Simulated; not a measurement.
A generator proposed this cell of Ga3As.

Space group R3m:H (No. 160). a = 4.595 Å, b = 4.595 Å, c = 13.022 Å, α = 90.00°, β = 90.00°, γ = 120.00°
| atom | site | symmetry | x | y | z |
| --- | --- | --- | --- | --- | --- |
| Ga | 3a | 3m | 0.6667 | 0.3333 | 0.2335 |
| Ga | 3a | 3m | 0.6667 | 0.3333 | 0.0204 |
| Ga | 3a | 3m | 0.0000 | 0.0000 | 0.2535 |
| As | 3a | 3m | 0.0000 | 0.0000 | 0.1083 |

Computed with DFT PBE, scalar-relativistic, plane waves, PAW. Settings: cutoff 420 eV, Γ-centred mesh 6×6×6 on the computed 4-atom cell, Gaussian smearing of 0.10 eV; no spin polarisation.

Energies over the elements count from the elements' standard structures at the same level, with no fitted energy shifts.

Problem. How far from equilibrium is it?

Solution. The pressure is 19.8 GPa (the mean over three directions, positive in compression), the largest force is 12.37 eV/Å, and the energy is +0.86 eV/atom against the elements. The shortest distance is 1.89 Å.

Problem. Is it a good guess?

Solution. A rough one: relaxing gains about 0.85 eV/atom (the start's value is from the coarse mesh, so the gain is rough) in 27 ionic steps and ends at +0.01 eV/atom on the finer mesh. The symmetry stays R3m (No. 160). The volume per atom grows by 5.8 %, from 19.8 to 21.0 Å³. The shortest distance goes from 1.89 Å (Ga–As) to 2.67 Å (Ga–As). The ratio c/a of the conventional cell changes by a factor of 1.79. Conventional cell: a = 3.858 Å, c = 19.546 Å. Ga on its first site has 3 As at 2.67 Å, 3 Ga at 2.84 Å and 1 Ga at 3.04 Å; Ga on its second site has 3 As at 2.72 Å, 3 Ga at 2.81 Å and 1 Ga at 3.04 Å; As is surrounded by 6 Ga at 2.67–2.72 Å and 1 Ga at 3.23 Å; 1 more site not described.

The last run used a 12×12×12 mesh for its 4-atom cell and Gaussian smearing of 0.10 eV. For metals, differences of a few meV/atom aren't resolved. The reference form of As is held partly by dispersion forces, which this level lacks. The relaxation can't lower the symmetry of the start, and the grade says only how near the guess is to its own end. Symmetry constrained the relaxation, so the result can be a saddle point. Another cell of Ga3As relaxed alike, in R-3m, lies 18 meV/atom lower, so this cell isn't the stable form at this level.

Wall-clock times with 4 atoms in the input, where recorded: PBE single point, 10 s; PBE cell relaxation (3 runs), 4.3 to 13 min each. They ran on one thread of Intel Xeon Platinum 8259CL (Skylake/Cascade Lake). Launch command: `dft run input.yaml --threads 1 --pin off --max-ram 2560MiB --backend cpu --events-out ev --progress --plain --runs-dir out`. This isn't a like-for-like benchmark. The hosts were shared with other jobs. The program was a development build.
